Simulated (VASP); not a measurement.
Set up this calculation in VASP 6.6.1, as the native input.

```
Task                   : single point
Functional             : RPBE
Potentials or basis    : VASP PAW PBE potentials, release 64 (Si, H)
Cutoff                 : 400 eV
k mesh                 : 1 × 1 × 1
Occupations            : gaussian, width 0.05 eV
Spin                   : no spin polarisation
Further INCAR settings : LREAL = Auto; ALGO = Normal; EDIFF = 1e-06; NBANDS = 144; ISYM = 0
```

The structure of Si8H3 lies in POSCAR:

```
Si8H3                                   
1.0
    7.6805938572      7.6805938572      0.0000000000
   -7.6805938572      7.6805938572      0.0000000000
    0.0000000000      0.0000000000     23.4276500000
  Si              H             
    48    18
Selective dynamics
Direct
     0.6957454644335953    0.3011972533687277    0.4071510132685963   T   T   T
     0.8172303386439898    0.6808471335657131    0.4101230707174423   T   T   T
     0.0597216293235246    0.9443763491217892    0.4085593389241922   T   T   T
     0.3052942980850092    0.1946183538388504    0.4306536683411058   T   T   T
     0.9651579453714084    0.5378431891600780    0.4398309471551599   T   T   T
     0.2110633575812875    0.7900977017435008    0.4251969627671273   T   T   T
     0.4602629584842697    0.0337570154429253    0.4445420778786375   T   T   T
     0.5487799161169836    0.4482876679805544    0.4231499507155589   T   T   T
     0.8789188800850418    0.3899568103861867    0.3767229648474977   T   T   T
     0.8765707966940133    0.8722350872305820    0.3739006940977543   T   T   T
     0.1366008597032980    0.1273640632444147    0.3748998254903493   T   T   T
     0.3777602665507794    0.3655239549772182    0.3773791118891205   T   T   T
     0.1136582392787733    0.6261823122175183    0.3774885129266006   T   T   T
     0.3744245797143226    0.8904733794606148    0.3784856836361299   T   T   T
     0.6051094937867298    0.1183379052913638    0.3790914279421086   T   T   T
     0.6251778410210114    0.6184546164083644    0.3756583066743477   T   T   T
     0.0003127480905255    0.2524166495949684    0.3226344743778039   T   T   T
     0.0052588044587562    0.7481260395692718    0.3121828260800945   T   T   T
     0.2518131926285714    0.9976174563796940    0.3132260873895714   T   T   T
     0.4988520358312324    0.2496653500846634    0.3148414420475606   T   T   T
     0.2487474325807456    0.4991440036832573    0.3247005876253847   T   T   T
     0.4974103094422282    0.7543392975257684    0.3239986975305288   T   T   T
     0.7438776492141644    0.0029187806879927    0.3224951249629026   T   T   T
     0.7510359416414458    0.4995553201109434    0.3130680116315395   T   T   T
     0.8731394472005617    0.1265424108508700    0.2643314896119709   T   T   T
     0.8762477568922910    0.6254927236806908    0.2569271412729427   T   T   T
     0.1255744485095741    0.8768466406578036    0.2565024796929015   T   T   T
     0.3752399343528297    0.1247193876244303    0.2572712020278220   T   T   T
     0.1261454711126272    0.3754507466614375    0.2633539828640508   T   T   T
     0.3739405104756871    0.6257734820722330    0.2651733772785669   T   T   T
     0.6243898952304061    0.8739692933660297    0.2632077958859549   T   T   T
     0.6221569387337212    0.3754405801297468    0.2582940365481263   T   T   T
     0.7501425797557191    0.2497649433153730    0.2029270218224534   T   T   T
     0.7484021010247554    0.7517148461760050    0.2023350191707168   T   T   T
     0.9966746924524930    0.0033313309084957    0.2027719423676999   T   T   T
     0.2486770482021788    0.2515840269058246    0.2024341338412260   T   T   T
     0.0026183246106272    0.4981179061409417    0.2021887730133864   T   T   T
     0.2519744705614741    0.7481089178116531    0.2026323787628650   T   T   T
     0.5014750555745271    0.9976993966768058    0.2021758942387437   T   T   T
     0.4967854075358877    0.5029692574236341    0.2031430597874674   T   T   T
     0.8750000000000000    0.3750000000000000    0.1455075519999980   F   F   F
     0.8750000000000000    0.8750000000000000    0.1455075519999980   F   F   F
     0.1250000000000000    0.1250000000000000    0.1455075519999980   F   F   F
     0.3750000000000000    0.3750000000000000    0.1455075519999980   F   F   F
     0.1250000000000000    0.6250000000000000    0.1455075519999980   F   F   F
     0.3750000000000000    0.8750000000000000    0.1455075519999980   F   F   F
     0.6250000000000000    0.1250000000000000    0.1455075519999980   F   F   F
     0.6250000000000000    0.6250000000000000    0.1455075519999980   F   F   F
     0.9516281893000027    0.2983718106999973    0.1067115139999970   F   F   F
     0.7983718106999973    0.4516281893000027    0.1067115139999970   F   F   F
     0.9516281893000027    0.7983718106999973    0.1067115139999970   F   F   F
     0.7983718106999973    0.9516281893000027    0.1067115139999970   F   F   F
     0.2016281893000027    0.0483718106999973    0.1067115139999970   F   F   F
     0.0483718106999973    0.2016281893000027    0.1067115139999970   F   F   F
     0.4516281893000027    0.2983718106999973    0.1067115139999970   F   F   F
     0.2983718106999973    0.4516281893000027    0.1067115139999970   F   F   F
     0.2016281893000027    0.5483718106999973    0.1067115139999970   F   F   F
     0.0483718106999973    0.7016281893000027    0.1067115139999970   F   F   F
     0.4516281893000027    0.7983718106999973    0.1067115139999970   F   F   F
     0.2983718106999973    0.9516281893000027    0.1067115139999970   F   F   F
     0.7016281893000027    0.0483718106999973    0.1067115139999970   F   F   F
     0.5483718106999973    0.2016281893000027    0.1067115139999970   F   F   F
     0.7016281893000027    0.5483718106999973    0.1067115139999970   F   F   F
     0.5483718106999973    0.7016281893000027    0.1067115139999970   F   F   F
     0.2283937346846074    0.7710820447136753    0.4880638931785867   T   T   T
     0.2551535061245290    0.2369264612976949    0.4872518177488566   T   T   T
```

The cell was built by a generator and needn't be a form met in nature.

The input as run:

INCAR

```
SYSTEM = Si8H3
PREC     = Accurate       ! precision mode
ENCUT    = 400            ! plane-wave cutoff, eV
EDIFF    = 1E-6           ! SCF threshold, eV
ISMEAR   = 0              ! smearing method
SIGMA    = 0.05           ! smearing width, eV
LREAL    = Auto         
LASPH    = .TRUE.         ! aspherical terms in the spheres
NELM     = 60             ! most SCF steps
ALGO     = Normal         ! electronic algorithm
ISIF     = 2              ! what is computed and relaxed
LWAVE    = .FALSE.        ! write WAVECAR
LCHARG   = .FALSE.        ! write CHGCAR
GGA      = RP             ! functional
NBANDS   = 144            ! bands
ISYM     = 0            
NCORE    = 4
```

KPOINTS

```
regular mesh
0
G
  1 1 1
  0 0 0
```

Potentials or basis: VASP PAW PBE potentials, release 64 (Si, H).

Command:

```console
$ cat potpaw_PBE.64/Si/POTCAR potpaw_PBE.64/H/POTCAR > POTCAR
$ mpirun -np 8 vasp_gam > vasp.out
```

It gave:

```
Largest force          : 0.452 eV/Å
Band gap on the k mesh : 0.50 eV, direct
```

Caveat: the PAW data sets were made with another functional, which shifts forces and pressure a little.

Wall time 79 s on 8 MPI ranks on Intel(R) Xeon(R) 6975P-C (Granite Rapids), with other jobs on the host, peak memory 0.33 GiB a rank.
